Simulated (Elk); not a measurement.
**Structure and magnetism of virtual metals along a row**

Elk 11.2.3 (with local patches), all-electron APW+lo under LDA, scalar-relativistic bands without spin–orbit coupling, R·Kmax = 7.5, k spacing 0.17 Å⁻¹, smearing 0.05 to 0.08 eV. Each row is a metal of one kind of atom with the nuclear charge Z (fractional values are virtual atoms), in bcc, fcc and hcp (c/a = 1.62) at the volume given, which was set and not relaxed, so trends mix Z with V. N(EF) comes from the interpolated density of states. Between Z = 23.5 and 28.9 each structure takes the lower of its ferromagnetic and non-magnetic solutions, and antiferromagnetic order, which Cr and Mn prefer, wasn't tried; elsewhere spin is left out. Energies are extrapolated to zero smearing and carry up to 10 meV/atom of mesh noise.

```tsv
Z	V (Å³/atom)	fcc − bcc (meV/atom)	hcp − bcc (meV/atom)	moment bcc (μB)	moment fcc (μB)	N(EF) bcc (states/eV)	sphere radius (bohr)
21.27	22.75	?	?	–	–	2.77	2.60
22.45	13.76	97	?	–	–	1.90	2.35
28.31	11.22	-51	-29	0.00	0.17	1.53	2.19
29.48	12.68	-5	-8	–	–	0.24	2.28
```

(1) Give the missing entry: row "21.27", column "hcp − bcc (meV/atom)".

(2) Fill in "hcp − bcc (meV/atom)" for the row "22.45".

(3) What belongs in the row "21.27", column "fcc − bcc (meV/atom)"?

## Answers

(1) -146.

(2) 106.

(3) -104.

Run times: 15 timed runs behind this took 16 s to 8.3 min of wall time each (median 38 s), on one thread of Arm Neoverse N1. Launch command: `OMP_NUM_THREADS=1 elk`. The hosts were shared with other jobs.
